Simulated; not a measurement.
**GdBi under compression and expansion**

```
Gd Bi
1.0
     0.00000    3.20359    3.20359
     3.20359    0.00000    3.20359
     3.20359    3.20359    0.00000
Gd Bi
1 1
Direct
  0.00000 0.00000 0.00000
  0.50000 0.50000 0.50000
```

The cell was built from the rocksalt type and relaxed in the same program, and has space group Fm-3m; it needn't be a known or the stable phase.

Semilocal functionals without a Hubbard term describe localised f shells poorly; where the shell is localised, the real material differs.

The magnetic state is the one reached from the start moments; no search over orders was made, so it needn't be the ground state.

Spin–orbit coupling is left out, though it moves levels of the heavy atoms by tenths of an eV or more.

Levels of theory: DFT, PBE, all-electron LAPW, scalar-relativistic; DFT, PBE, PAW with the program's default frozen-core files, scalar-relativistic.

For LAPW: a Γ-centred 11×11×11 k mesh, Fermi–Dirac smearing of 0.05 eV, basis error target 0.25 meV/atom, spin-polarised from start moments Gd1 7 μB. PAW takes a cutoff of 420 eV at this cell. The runs share mesh, smearing and spin set-up. Plane-wave (PAW) pressures include the program's estimate of the Pulay term.

The cell above is scaled evenly, with fractional coordinates and shape held.

```json
{"V/V(cell)": "0.9500", "V (Å³/atom)": "31.234", "P, LAPW (GPa)": "2.81", "P, PAW (GPa)": "2.80", "moment, LAPW (μB)": "6.98"}
{"V/V(cell)": "0.9750", "V (Å³/atom)": "32.056", "P, LAPW (GPa)": "1.31", "P, PAW (GPa)": "1.30", "moment, LAPW (μB)": "6.98"}
{"V/V(cell)": "1.0000", "V (Å³/atom)": "32.878", "P, LAPW (GPa)": "0.00", "P, PAW (GPa)": "-0.01", "moment, LAPW (μB)": "6.98"}
{"V/V(cell)": "1.0250", "V (Å³/atom)": "33.700", "P, LAPW (GPa)": "-1.14", "P, PAW (GPa)": "-1.15", "moment, LAPW (μB)": "6.98"}
{"V/V(cell)": "1.0500", "V (Å³/atom)": "34.522", "P, LAPW (GPa)": "-2.14", "P, PAW (GPa)": "-2.15", "moment, LAPW (μB)": "6.97"}
```

Q: What do Birch–Murnaghan fits to the pressures give?

A: LAPW: V0 = 32.88 Å³/atom, B0 = 49 GPa, B0′ = 4.4; PAW: V0 = 32.87 Å³/atom, B0 = 49 GPa, B0′ = 4.4.

PAW's V0 lies -0.02 % from the all-electron value and its B0 0.1 %. Symmetry fixes shape and coordinates here, so this is the relaxed modulus.

Timing: 10 timed runs behind this (inputs of 2 atoms) took 11 to 82 s of wall time each (median 40 s), on one thread of Intel Xeon Platinum 8488C (Sapphire Rapids). Launch command: `dft run input.yaml --threads 1 --pin off --max-ram 3072MiB --backend cpu --events-out ev --progress --plain --runs-dir out`. The hosts were shared with other jobs. The program was a development build.
